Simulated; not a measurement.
Method: DFT PBE, scalar-relativistic, plane waves, PAW. All cells share a 420 eV cutoff and Γ-centred k meshes spaced at most about 0.3 Å⁻¹ (about 0.25 or finer for metals, 2π included). No spin polarisation.

These are static total energies at zero pressure.

Problem. Order these relaxed structures of NbInS₄ by energy, lowest first, with the energy over the lowest of them.
A. Space group P-3m1 (No. 164), trigonal, a = 3.494 Å, c = 12.909 Å. Around Nb lie 6 S at 2.51 Å; In has 6 S at 2.60 Å; around S on its first site lie 3 In at 2.60 Å; S on its second site has 3 Nb at 2.51 Å.
B. Space group P6/mmm (No. 191), hexagonal, a = 4.507 Å, c = 6.228 Å. Nb has 12 S at 2.87 Å and 2 In at 3.11 Å; around In lie 2 Nb at 3.11 Å and 12 S at 3.23 Å; S has 1 S at 2.40 Å, 3 S at 2.60 Å, 3 Nb at 2.87 Å and 3 In at 3.23 Å.

Solution. A (0 meV/atom), B (758 meV/atom). Counting S atoms around In and Nb (those within 1.25 times the shortest such distance or 1.15 times the sum of covalent radii, 1.27 where that leaves under three; the shortest distance is added where it exceeds 1.18 times the sum of covalent radii): A has Nb 6, In 6; B has Nb 12, In 12 from 3.2 Å. B holds S–S pairs (shortest 2.40 Å); in A the shortest S–S distance is 3.49 Å. Both come from invented guesses. Shaken at random and relaxed again, A came back.

Weakly bound directions are ill-defined at this level, which has no dispersion term (P-3m1), and this can change margins and order among such cells. Cells without such a test can be saddle points. Some types were kept out of the candidates beforehand, so the set may lack a known form.
